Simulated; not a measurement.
Level of theory: DFT PBE, scalar-relativistic, plane waves, PAW. Settings: cutoff 420 eV, Γ-centred meshes spaced at most about 0.3 Å⁻¹, and about 0.25 Å⁻¹ or finer for metals (2π included), Gaussian smearing. No spin polarisation.

All energies are static (0 K, no zero-point motion).

Question: Order these relaxed structures of Bi₃S by energy, lowest first, with the energy over the lowest of them.
A.

```xyz
4
Lattice="3.6252 0.0000 0.0000 -1.8126 3.1395 0.0000 0.0000 0.0000 9.9103" Properties=species:S:1:pos:R:3 pbc="T T T"
Bi    1.8126    1.0465    0.0000
Bi    0.0000    0.0000    7.0357
Bi    0.0000    0.0000    2.8745
S     1.8126    1.0465    4.9551
```

B.

```xyz
4
Lattice="0.0000 3.8026 3.8026 3.8026 0.0000 3.8026 3.8026 3.8026 0.0000" Properties=species:S:1:pos:R:3 pbc="T T T"
Bi    0.0000    0.0000    0.0000
Bi    1.9013    1.9013    1.9013
Bi    5.7038    5.7038    5.7038
S     3.8026    3.8026    3.8026
```

C.

```xyz
4
Lattice="3.7125 0.0000 0.0000 0.0000 3.7125 0.0000 0.0000 0.0000 7.9667" Properties=species:S:1:pos:R:3 pbc="T T T"
Bi    0.0000    0.0000    5.7067
Bi    0.0000    0.0000    2.2600
Bi    1.8563    1.8563    0.0000
S     1.8563    1.8563    3.9833
```

Answer: A (0 meV/atom), C (49 meV/atom), B (86 meV/atom). Forms: A P-6m2; C P4/mmm; B BiF3 (D0_3) type, Fm-3m. Counting Bi atoms around S (those within 1.25 times the shortest such distance or 1.15 times the sum of covalent radii, 1.27 where that leaves under three; a plus sign parts nearer from farther groups; the shortest distance is added where it exceeds 1.18 times the sum of covalent radii): A has S 6; C has S 8 from 3.1 Å; B has S 8+6 from 3.3 Å. All come from invented guesses. Even the lowest of the cells shown lies +0.06 eV/atom against the elements.

These runs have no spin–orbit coupling, which can matter for Bi. In P-6m2, P4/mmm, Fm-3m an odd number of electrons in the primitive cell allows no gap without spin; a larger cell or a magnetic state could open one. Cells relaxed within their symmetry can be saddle points. Some candidate types were left out of the draw beforehand, so a known form may be missing.
